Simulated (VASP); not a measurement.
Write the native input for VASP 6.6.1 that does the following.

| Property | Result |
| --- | --- |
| Task | single point |
| Functional | r2SCAN |
| Potentials or basis | VASP PAW PBE potentials, release 64 (Pb_d, Hf_pv, O) |
| Cutoff | 520 eV |
| k mesh | 6 × 6 × 6 |
| Occupations | gaussian, width 0.01 eV |
| Spin | no spin polarisation |
| Dipole correction | no |
| Further INCAR settings | ALGO = Normal; EDIFF = 1e-06; NBANDS = 29 |

HfPbO3:

```
Pb Hf O
1.0
     4.13200    0.04132    0.00000
     0.04132    4.13200    0.00000
     0.00000    0.00000    4.13200
Pb Hf O
1 1 3
Direct
  0.00000 0.00000 0.00000
  0.50000 0.50000 0.50000
  0.50000 0.50000 0.00000
  0.50000 0.00000 0.50000
  0.00000 0.50000 0.50000
```

The cell was built by a generator and needn't be a form met in nature.

The cell isn't the ideal one: shear_xy strain +2.0%.

The input as run:

POSCAR

```
HfPbO3
1.0
    4.1319958751      0.0413199588      0.0000000000
    0.0413199588      4.1319958751      0.0000000000
    0.0000000000      0.0000000000      4.1319958751
Pb Hf O
1 1 3
Direct
    0.0000000000      0.0000000000      0.0000000000
    0.5000000000      0.5000000000      0.5000000000
    0.5000000000      0.5000000000      0.0000000000
    0.5000000000      0.0000000000      0.5000000000
    0.0000000000      0.5000000000      0.5000000000
```

INCAR.step1

```
SYSTEM = HfPbO3
ALGO = Normal
EDIFF = 1E-4
ENCUT = 520
GGA = PE
ISMEAR = 0
LASPH = .True.
LCHARG = .False.
LREAL = .False.
LWAVE = .True.
NBANDS = 29
NELM = 100
PREC = Accurate
SIGMA = 0.01
```

INCAR.step2

```
SYSTEM = HfPbO3
ALGO = Normal
EDIFF = 1E-6
ENCUT = 520
ISIF = 2
ISMEAR = 0
ISTART = 1
LASPH = .True.
LCHARG = .True.
LELF = .True.
LMIXTAU = .True.
LREAL = .False.
LVHAR = .True.
LWAVE = .False.
METAGGA = R2SCAN
NBANDS = 29
NELM = 100
PREC = Accurate
SIGMA = 0.01
```

KPOINTS

```
k-points
0
Gamma
  6 6 6
  0 0 0
```

Potentials or basis: VASP PAW PBE potentials, release 64 (Pb_d, Hf_pv, O).

Launch:

```console
$ cat potpaw_PBE.64/Pb_d/POTCAR potpaw_PBE.64/Hf_pv/POTCAR potpaw_PBE.64/O/POTCAR > POTCAR
$ cp INCAR.step1 INCAR
$ mpirun -np 1 vasp_std > vasp.out
$ cp INCAR.step2 INCAR
$ mpirun -np 1 vasp_std > vasp.out
```

Results of the run:

```
Pressure               : -1.7 GPa
Band gap on the k mesh : 2.91 eV, indirect (least direct gap 2.92 eV)
```

Caveat: the PAW data sets were made with another functional, which shifts forces and pressure a little; spin-orbit coupling is left out, which as a rule narrows the gap of such compounds by several tenths of an eV.

Run time: 4.1 min on 1 thread of Intel(R) Xeon(R) Platinum 8259CL CPU @ 2.50GHz (Skylake/Cascade Lake), with other jobs on the host, peak memory 0.25 GiB.
